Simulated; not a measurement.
Input and command of a calculation (plane waves; scalar-relativistic PAW potentials unless the input names others):

```yaml
crystal:
  lattice:
    - [2.138593, 2.117602, 4.300484]
    - [-2.356829, -2.363869, 4.532697]
    - [6.361385, -4.215885, 2.167784]
  atoms:
    - { symbol: B, position: [0.625131616, 0.00429786, 0.7786705756] }
    - { symbol: B, position: [0.8183238398, 0.9222204276, 0.4190275648] }
    - { symbol: B, position: [0.7254508865, 0.3911348793, 0.5935568128] }
    - { symbol: "N", position: [0.6067843968, 0.9337502376, 0.5954432269] }
    - { symbol: "N", position: [0.5416727181, 0.3204795454, 0.7739129735] }
    - { symbol: "N", position: [0.9341539003, 0.9090785976, 0.7996546752] }
    - { symbol: "N", position: [0.4159509851, 0.8936486837, 0.9571951489] }
    - { symbol: "N", position: [0.7697614342, 0.8920898384, 0.2409302947] }
    - { symbol: "N", position: [0.6222604078, 0.4389696082, 0.4453195555] }
    - { symbol: "N", position: [0.1337794096, 0.8708326347, 0.3950726116] }
    - { symbol: "N", position: [0.0274114055, 0.3665708775, 0.5745646919] }
    - { symbol: "N", position: [0.865507367, 0.3766522488, 0.0235687081] }
    - { symbol: "N", position: [0.2813473866, 0.3816915826, 0.1939546033] }
    - { symbol: Al, position: [0.2840138201, 0.5070160544, 0.3999808096] }
    - { symbol: Ga, position: [0.217451239, 0.9999531051, 0.5912095531] }
    - { symbol: Ga, position: [0.9959543989, 0.0141845618, 0.0084431261] }
    - { symbol: Ga, position: [0.397034842, 0.0119027023, 0.1932725702] }
    - { symbol: Ga, position: [0.5117130557, 0.5089375348, 0.9798688048] }
    - { symbol: Ga, position: [0.8795202529, 0.5136458012, 0.2285907685] }
    - { symbol: In, position: [0.1086477819, 0.506350134, 0.7855798429] }
basis:
  ecutwfc: 420
kpoints:
  mp_grid: { grid: [5, 4, 3] }
hamiltonian:
  xc: pbe
scf:
  occupations: { method: gaussian, width: 0.02 }
  mixing: { algorithm: broyden, beta: 0.3, ndim: 16 }
output:
  forces: true
  eigenvalues: true
  stress: true
```

```bash
dft run input.yaml --threads 4 --pin off --max-ram 9216MiB --backend cpu --events-out ev --progress --plain --runs-dir out
```

Abridged log:
```
Basis set: ecut = 420 eV, 4093 PW (Γ), exchange–correlation on 72×80×108 points (8 copies of the dense FFT grid, shifted against one another)
Bands: 90, of which v1, the nominal top of the filled ones, is band 70 counted from 1 (69 counted from 0)
Symmetry: 1 space group operations
k-points: 31 of 60 (time reversal used)
SCF iter   1: F=—  HF=-29368.022535 eV  |F-HF|=—  |Δ(HF+E_count)|=         —  Δρ=3.56e-3  dr2=2.74e-2  ethr=1.77e-3  ⟨swp⟩=6.3  Hψ=10807  notcnv=0  defer=122
SCF iter   2: F=—  HF=-29368.020345 eV  |F-HF|=—  |Δ(HF+E_count)|=   2.19e-3  Δρ=2.21e-3  dr2=8.60e-3  ethr=1.96e-5  ⟨swp⟩=2.0  Hψ=5359  notcnv=0  defer=436  κ⁻¹=1.0e0(r=1)
SCF iter   3: F=—  HF=-29368.020134 eV  |F-HF|=—  |Δ(HF+E_count)|=   2.10e-4  Δρ=1.11e-3  dr2=1.69e-3  ethr=6.14e-6  ⟨swp⟩=2.0  Hψ=3062  notcnv=0  defer=157  κ⁻¹=3.0e-2(r=2)
automatic band count: iteration 3 solves 81 bands in place of 90: the levels show a gap, and the empty bands left out lie too high to hold charge; the band table lists the bands solved (type scf.n_extra_bands for more)
SCF iter   4: F=—  HF=-29368.020287 eV  |F-HF|=—  |Δ(HF+E_count)|=   1.53e-4  Δρ=2.72e-4  dr2=1.40e-4  ethr=1.21e-6  ⟨swp⟩=2.0  Hψ=3272  notcnv=0  defer=157  κ⁻¹=2.7e-3(r=3)
SCF iter   5: F=—  HF=-29368.020308 eV  |F-HF|=—  |Δ(HF+E_count)|=   2.03e-5  Δρ=1.49e-4  dr2=4.08e-5  ethr=9.97e-8  ⟨swp⟩=2.0  Hψ=4512  notcnv=0  defer=157  κ⁻¹=7.3e-4(r=4)
SCF iter   6: F=—  HF=-29368.020320 eV  |F-HF|=—  |Δ(HF+E_count)|=   1.21e-5  Δρ=5.79e-5  dr2=4.33e-6  ethr=2.91e-8  ⟨swp⟩=2.0  Hψ=3272  notcnv=0  defer=157  κ⁻¹=6.0e-5(r=5)
SCF iter   7: F=—  HF=-29368.020321 eV  |F-HF|=—  |Δ(HF+E_count)|=   1.87e-6  Δρ=2.62e-5  dr2=8.36e-7  ethr=3.10e-9  ⟨swp⟩=2.9  Hψ=4564  notcnv=0  defer=157  κ⁻¹=9.7e-6(r=6)
SCF iter   8: F=—  HF=-29368.020322 eV  |F-HF|=—  |Δ(HF+E_count)|=   5.94e-7  Δρ=9.56e-6  dr2=1.39e-7  ethr=5.97e-10  ⟨swp⟩=2.0  Hψ=3258  notcnv=0  defer=157  κ⁻¹=2.1e-6(r=7)
SCF iter   9: F=-29368.020322 eV  HF=-29368.020322 eV  |F-HF|=1.23e-8  |Δ(HF+E_count)|=   1.01e-7  Δρ=4.16e-6  dr2=2.60e-8  ethr=7.14e-11  ⟨swp⟩=9.3  Hψ=9332  notcnv=0
SCF 1 converged in 9 iterations: F = -29368.020322 eV  dr2 = 2.60e-8
SCF converged after 9 iterations
Stability not checked: this state was not tested for a lower state beside it, because the mixer in use, unlike msr1, does not test its closes by its own steps (another_mixer; see scf.mixing.algorithm and scf.lower_state_search)
Free energy (F): -29368.020322 eV
Harris-Foulkes:  -29368.020322 eV  (|F-HF|=1.23e-8)
Internal energy: -29368.020322 eV  (E = F + TS)
E sigma→0 (E₀):  -29368.020322 eV
Fermi energy:    10.353596 eV
--- Forces (eV/Å), atoms counted from 1 ---
  atom   1  B     -0.00201276     0.01260781    -0.02162412
  atom   2  B     -0.00806915    -0.02579595     0.00532121
  atom   3  B      0.01293466     0.03556077    -0.02666070
  atom   4  N      0.00358973    -0.00001497     0.00387100
  atom   5  N     -0.01045789    -0.02932888     0.01535917
  atom   6  N      0.00938117     0.00701362     0.00799674
  atom   7  N     -0.00085170     0.00013013    -0.00006176
  atom   8  N     -0.00571766     0.00306305     0.00231869
  atom   9  N     -0.00818389     0.00811696     0.00442391
  atom  10  N     -0.00774335    -0.00109189     0.01977233
  atom  11  N      0.00280736    -0.01783320     0.01709561
  atom  12  N     -0.00542050    -0.00387264     0.00562131
  atom  13  N     -0.00823020     0.00775766     0.00901653
  atom  14  Al     0.00491907     0.00750030     0.00079984
  atom  15  Ga     0.00108864     0.00253198    -0.01069981
  atom  16  Ga     0.00764250     0.00114169    -0.00434632
  atom  17  Ga     0.00513816     0.00099795    -0.01242455
  atom  18  Ga     0.00190904    -0.00370558    -0.00609972
  atom  19  Ga     0.00803163    -0.00087633    -0.01176496
  atom  20  In    -0.00078568    -0.00393767     0.00211557
--- Stress (GPa, compression-positive) ---
        0.055994       0.041746       0.010336
        0.041762       0.074363      -0.005876
        0.010333      -0.005868       0.061325
  P = ⅓ Tr σ = 0.0639 GPa (0.639 kbar)
```

Apart from outputs and empty bands, the input differs from a reference run on usual settings in scf.mixing.algorithm: not typed → "broyden"; scf.mixing.beta: not typed → 0.3; scf.mixing.ndim: not typed → 16. The reference, at the same geometry (not necessarily relaxed), gave pressure 0.06 GPa, largest force 0.046 eV/Å, gap on the mesh 1.73 eV. This run converged in 9 SCF iterations (reference: 8) with an energy at zero smearing within 0.01 meV/atom of the reference's, pressure 0.06 GPa, largest force 0.046 eV/Å, gap on the mesh 1.73 eV.

The run took 16 s on 4 threads of Arm Neoverse V2, on a shared host, peak memory 0.91 GiB.